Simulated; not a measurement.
How far is PAW off for MgBr2?

```yaml
crystal:
  lattice:
    - [0.00000, 3.42032, 3.42032]
    - [3.42032, 0.00000, 3.42032]
    - [3.42032, 3.42032, 0.00000]
  atoms:
    - { symbol: Mg, position: [0.00000, 0.00000, 0.00000] }
    - { symbol: Br, position: [0.25000, 0.25000, 0.25000] }
    - { symbol: Br, position: [0.75000, 0.75000, 0.75000] }
```

Atom numbers follow the list: Mg1, Br2, Br3.

The cell was built from the fluorite type and relaxed in the same program, and has space group Fm-3m; it needn't be a known or the stable phase.

All numbers are computed: DFT, PBE, PAW with the program's default frozen-core files, scalar-relativistic; DFT, PBE, all-electron PAW with datasets made for the crystal, scalar-relativistic; DFT, PBE, all-electron LAPW, scalar-relativistic.

For PAW: a Γ-centred 9×9×9 k mesh, Fermi–Dirac smearing of 0.05 eV, cutoff 420 eV, no spin polarisation. The crystal-made all-electron datasets (AE datasets) take a cutoff of 180 eV at this cell. LAPW targets a basis error of 1 meV/atom. The runs share mesh, smearing and spin set-up. Plane-wave (PAW) pressures include the program's estimate of the Pulay term.

Stress and pressure are positive in compression.

Levels count from the top of the valence band.

| quantity | PAW | AE datasets | LAPW |
| --- | --- | --- | --- |
| pressure (GPa) | 0.02 | 0.01 | 0.01 |
| band gap (eV) | 1.728 | 1.725 | 1.725 |
| highest filled level at W (eV) | -0.175 | -0.175 | -0.175 |
| lowest empty level at W (eV) | 3.574 | 3.573 | 3.573 |
| highest filled level at X (eV) | 0.000 | 0.000 | 0.000 |
| lowest empty level at X (eV) | 2.576 | 2.576 | 2.576 |
| highest filled level at Γ (eV) | -0.978 | -0.977 | -0.977 |
| lowest empty level at Γ (eV) | 1.728 | 1.725 | 1.725 |

PAW's pressure differs from the LAPW value by about 0.01 GPa or less.

Time and hardware: 3 timed runs behind this (inputs of 3 atoms) needed 8.9 to 19 s of wall time each, on one thread (processor not recorded). The program was a development build.
